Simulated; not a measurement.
Method: DFT PBE, scalar-relativistic, plane waves, PAW, and for the lanthanide a 4f-in-core norm-conserving potential. All cells share a 660 eV cutoff and Γ-centred k meshes spaced about 0.3 Å⁻¹ or finer (0.25 for metals, 2π included). No spin polarisation in the final relaxations.

These are static total energies at zero pressure. All come from trial cells, and lower structures may exist.

Question: Which of these relaxed structures of KPrI4 is the lowest in energy?
A.

```cif
data_structure
_symmetry_space_group_name_H-M 'Amm2'
_symmetry_Int_Tables_number 38
_cell_length_a 10.3543
_cell_length_b 8.6906
_cell_length_c 9.0350
_cell_angle_alpha 90.000
_cell_angle_beta 90.000
_cell_angle_gamma 90.000
_cell_volume 813.02
loop_
_atom_site_label
_atom_site_type_symbol
_atom_site_symmetry_multiplicity
_atom_site_Wyckoff_symbol
_atom_site_fract_x
_atom_site_fract_y
_atom_site_fract_z
_atom_site_occupancy
K1 K 2 b 0.50000 0.50000 0.24209 1
Pr1 Pr 2 a 0.00000 0.50000 0.95013 1
I1 I 4 c 0.69840 0.50000 0.93895 1
I2 I 4 d 0.00000 0.25186 0.20081 1
```

B.

```cif
data_structure
_symmetry_space_group_name_H-M 'P2/m'
_symmetry_Int_Tables_number 10
_cell_length_a 7.6835
_cell_length_b 4.7865
_cell_length_c 8.3837
_cell_angle_alpha 90.000
_cell_angle_beta 93.181
_cell_angle_gamma 90.000
_cell_volume 307.85
loop_
_atom_site_label
_atom_site_type_symbol
_atom_site_symmetry_multiplicity
_atom_site_Wyckoff_symbol
_atom_site_fract_x
_atom_site_fract_y
_atom_site_fract_z
_atom_site_occupancy
K1 K 1 a 0.00000 0.00000 0.00000 1
Pr1 Pr 1 h 0.50000 0.50000 0.50000 1
I1 I 2 n 0.27224 0.50000 0.18326 1
I2 I 2 m 0.72972 0.00000 0.36744 1
```

Answer: B. It has K and Pr ordered on rutile sites, space group P2/m (No. 10); the next, A, with space group Amm2 (No. 38), lies 105 meV/atom higher. Counting I atoms around K and Pr (those within 1.25 times the shortest such distance or 1.15 times the sum of covalent radii, 1.27 where that leaves under three; a plus sign parts nearer from farther groups), the lowest has K 4+2, Pr 6 and the next has K 2, Pr 6.

These runs have no spin–orbit coupling, which can matter for I. With atoms moved at random, P2/m came back. Without a clear test, and held by symmetry: Amm2.

Some candidate types were left out of the draw beforehand, so a known form may be missing.

The lanthanide is trivalent by construction, without f bands, f moments or other valences.

Run times: 4 of the runs behind this (PBE cell relaxation; inputs of 6 atoms) took 56 s to 9.2 min of wall time each, on one thread of Intel Xeon Platinum 8488C (Sapphire Rapids). Launch command: `dft run input.yaml --threads 1 --pin off --max-ram 2816MiB --backend cpu --events-out ev --progress --plain --runs-dir out`. The hosts were shared, so the times are rough. The program was a development build.
